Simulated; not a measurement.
Computed with an electronic-structure code, DFT PBE, scalar-relativistic, plane waves, PAW. Settings: cutoff 420 eV, Γ-centred meshes spaced at most about 0.3 Å⁻¹, and about 0.25 Å⁻¹ or finer for metals (2π included), Gaussian smearing. No spin polarisation.

These are static total energies at zero pressure.

Two forms of ZnCd₂TeO₂ were relaxed alike.

A.

Space group P4/mmm (No. 123). a = 3.260 Å, b = 3.260 Å, c = 11.004 Å, α = 90.00°, β = 90.00°, γ = 90.00°
```json
{"atom": "Zn", "site": "1b", "symmetry": "4/mmm", "x": "0.0000", "y": "0.0000", "z": "0.5000"}
{"atom": "Cd", "site": "2h", "symmetry": "4mm", "x": "0.5000", "y": "0.5000", "z": "0.7331"}
{"atom": "Te", "site": "1c", "symmetry": "4/mmm", "x": "0.5000", "y": "0.5000", "z": "0.0000"}
{"atom": "O", "site": "2g", "symmetry": "4mm", "x": "0.0000", "y": "0.0000", "z": "0.6724"}
```

B.

Space group P-3m1 (No. 164). a = 3.604 Å, b = 3.604 Å, c = 9.607 Å, α = 90.00°, β = 90.00°, γ = 120.00°
| atom | site | symmetry | x | y | z |
| --- | --- | --- | --- | --- | --- |
| Zn | 1a | -3m. | 0.0000 | 0.0000 | 0.0000 |
| Cd | 2d | 3m. | 0.6667 | 0.3333 | 0.1979 |
| Te | 1b | -3m. | 0.0000 | 0.0000 | 0.5000 |
| O | 2d | 3m. | 0.6667 | 0.3333 | 0.6130 |

Question: Which would you expect to be lower, and how large is the difference?

Answer: A is lower, by 0.39 eV/atom. A has space group P4/mmm (No. 123), 19.5 Å³/atom and no gap on its mesh; B has space group P-3m1 (No. 164), 18.0 Å³/atom and no gap. The shortest distance is 1.90 Å (Zn–O) in A and 2.35 Å (Te–O) in B. The lower one is the more open, so pressure narrows the difference. In A, Zn has 2 O at 1.90 Å; Cd has 4 O at 2.40 Å and 1 Te at 2.94 Å; around Te lie 2 Cd at 2.94 Å and 4 Te at 3.26 Å; O has 1 Zn at 1.90 Å and 4 Cd at 2.40 Å. In B, Zn has 6 Cd at 2.82 Å; Cd has 3 O at 2.76 Å and 3 Zn at 2.82 Å; around Te lie 6 O at 2.35 Å; O has 3 Te at 2.35 Å, 3 Cd at 2.76 Å and 3 O at 3.01 Å. Both come from invented guesses.

Spin–orbit coupling, which can matter for Te, is left out. Cells relaxed within their symmetry can be saddle points.
